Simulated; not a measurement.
# Sn3PbS4 (Pm) at 3 levels of theory

One geometry, relaxed with PBE; plane waves with PAW potentials, scalar-relativistic unless the row names spin-orbit coupling. No spin polarisation but for the spin–orbit row. Gaps are the least over mesh and band path; pressure is positive in compression.

```cif
data_structure
_symmetry_space_group_name_H-M 'Pm'
_symmetry_Int_Tables_number 6
_cell_length_a 4.4074
_cell_length_b 4.0750
_cell_length_c 11.6211
_cell_angle_alpha 90.000
_cell_angle_beta 90.554
_cell_angle_gamma 90.000
_cell_volume 208.70
loop_
_atom_site_label
_atom_site_type_symbol
_atom_site_symmetry_multiplicity
_atom_site_Wyckoff_symbol
_atom_site_fract_x
_atom_site_fract_y
_atom_site_fract_z
_atom_site_occupancy
Sn1 Sn 1 b 0.86674 0.50000 0.38235 1
Sn2 Sn 1 a 0.12818 0.00000 0.62096 1
Sn3 Sn 1 a 0.36266 0.00000 0.12994 1
Pb1 Pb 1 b 0.62166 0.50000 0.87595 1
S1 S 1 b 0.52543 0.50000 0.63999 1
S2 S 1 a 0.47065 0.00000 0.35141 1
S3 S 1 a 0.05451 0.00000 0.84536 1
S4 S 1 b 0.97017 0.50000 0.15405 1
```

```csv
level,cutoff (eV),k mesh,gap (eV),pressure (GPa)
PBE,420,6×8×4,0.88,0.0
r2SCAN,500,6×8×4,1.09,-1.2
PBE with spin-orbit coupling,420,6×8×4,0.73,-0.1
```

Spin-orbit coupling matters for the bands of heavy elements and enters only rows that name it. The cell holds layers, chains or molecules and no dispersion correction was added, so their binding is poorly described.

The cell was found from a structure generator's guess, not taken from experiment.

Wall time of the runs with 8 atoms in the input, where recorded: PBE cell relaxation, 51 s; PBE single point, 70 s; r2SCAN single point, 99 s; PBE single point with spin-orbit coupling, 2.3 min. They ran on 4 threads of Intel Xeon Platinum 8581C (Emerald Rapids). This isn't a like-for-like benchmark. The hosts were shared, so the times are rough. The program was a development build.
